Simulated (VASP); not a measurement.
The system is YSb.

```
Y Sb
1.0
     4.19536    0.00000    0.00000
     0.00000    4.19536    0.00000
     0.00000    0.00000    4.19536
Y Sb
1 1
Direct
  0.00000 0.00000 0.00000
  0.50000 0.50000 0.50000
```

The cell was built by a generator and needn't be a form met in nature.

```yaml
Program: VASP 6.6.1
Task: relaxation of cell and atoms
Functional: PBE
Potentials_or_basis: VASP PAW PBE potentials, release 64 (Y_sv, Sb)
Cutoff: 600 eV
k_mesh: 6 × 6 × 6
Occupations: fermi-dirac, width 0.02 eV
Spin: no spin polarisation
```

At the start: pressure -10.1 GPa; volume 36.92 Å³/atom.

Question: Where does the relaxation end?

Answer: Over 16 steps the energy falls by 381.9 meV/atom and the volume is 27.55 Å³/atom (-25.4 %); space group Pm-3m (No. 221, to 0.05 Å).

The path:
```tsv
step	energy change (eV)	largest force (eV/Å)	pressure (GPa)	volume (Å³)
1	0.0000	0.0000	-10.14	73.84
2	-0.7149	0.0000	4.73	51.59
3	-0.7637	0.0000	0.07	55.03
4	-0.7635	0.0000	-0.32	55.37
5	-0.7635	0.0000	-0.31	55.36
6	-0.7636	0.0000	-0.27	55.33
7	-0.7636	0.0000	-0.28	55.33
8	-0.7636	0.0000	-0.28	55.33
9	-0.7636	0.0000	-0.27	55.33
10	-0.7636	0.0000	-0.26	55.32
11	-0.7636	0.0000	-0.25	55.31
12	-0.7636	0.0000	-0.22	55.29
13	-0.7637	0.0000	-0.17	55.24
14	-0.7637	0.0000	-0.06	55.15
15	-0.7637	0.0000	0.14	54.98
16	-0.7638	0.0000	-0.01	55.10
```

Final structure:
```cif
data_structure
_symmetry_space_group_name_H-M 'P 1'
_symmetry_Int_Tables_number 1
_cell_length_a 3.8052
_cell_length_b 3.8052
_cell_length_c 3.8052
_cell_angle_alpha 90.000
_cell_angle_beta 90.000
_cell_angle_gamma 90.000
_cell_volume 55.10
loop_
_atom_site_label
_atom_site_type_symbol
_atom_site_fract_x
_atom_site_fract_y
_atom_site_fract_z
_atom_site_occupancy
Y1 Y 0.00000 0.00000 0.00000 1
Sb1 Sb 0.50000 0.50000 0.50000 1
```

Caveat: the volume moved by over 15 % at a fixed basis, so the end points are rough.

Timing: the PBE cell relaxation behind this (2 atoms in its input) took 2.4 min (wall time) on one MPI rank of AMD EPYC 9R45 (Zen 5). Launch command: `mpirun -np 1 vasp_std > vasp.out`. The host was shared with other jobs, which can slow a run.
